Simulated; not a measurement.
Crystal: BaCu.

```xyz
2
Lattice="0.0000 2.9876 2.9876 2.9876 0.0000 2.9876 2.9876 2.9876 0.0000" Properties=species:S:1:pos:R:3 pbc="T T T"
Ba    0.0000    0.0000    0.0000
Cu    2.9876    2.9876    2.9876
```

The cell was built by a generator and needn't be a form met in nature.

```yaml
Program: an electronic-structure code
Task: relaxation of cell and atoms
Functional: r2SCAN
Dispersion: D3(BJ)
Potentials_or_basis: built-in PAW
Cutoff: "500 eV (not typed: the program's choice for these potentials)"
k_mesh: 8 × 8 × 8
Occupations: fermi-dirac, width 0.05 eV
Spin: no spin polarisation
```

At the start: volume 26.67 Å³/atom.

How do energy, volume and symmetry change on relaxing?

It ends after 6 steps and the volume is 34.65 Å³/atom (+30.0 %); space group Fm-3m (No. 225, to 0.05 Å).

Step by step:
| step | energy change (eV) | largest force (eV/Å) | volume (Å³) |
| --- | --- | --- | --- |
| 1 | 0.0000 | 0.0000 | 53.33 |
| 2 | -0.3123 | 0.0000 | 61.52 |
| 3 | -0.3805 | 0.0000 | 67.09 |
| 4 | -0.3854 | 0.0000 | 68.99 |
| 5 | -0.3855 | 0.0000 | 69.31 |
| 6 | -0.3893 | 0.0000 | 69.31 |

Final structure:
```
CELL_PARAMETERS angstrom
0.00000 3.26026 3.26026
3.26026 0.00000 3.26026
3.26026 3.26026 0.00000
ATOMIC_POSITIONS crystal
Ba 0.00000 0.00000 0.00000
Cu 0.50000 0.50000 0.50000
```

Caveat: the volume moved by over 15 %; the plane-wave basis is chosen anew once the cell has moved, so the energies of steps on either side of that aren't comparable; pairwise dispersion overbinds metals, which lowers pressure and volume; the PAW data sets come from PBE, with cores solved anew for the run's functional, which leaves a small shift of forces and pressure; the dispersion damping was fitted for another functional or another form of the correction.

Timing: the r2SCAN+D3(BJ) cell relaxation behind this (2 atoms in its input) took 23 s of wall time on 2 threads of Arm Neoverse V1, with a peak memory of 0.58 GiB. The command was `dft run input.yaml --threads 2 --pin off --max-ram 5632MiB --backend cpu --events-out ev --progress --plain --runs-dir out`. The host was shared with other jobs. The program was a development build.
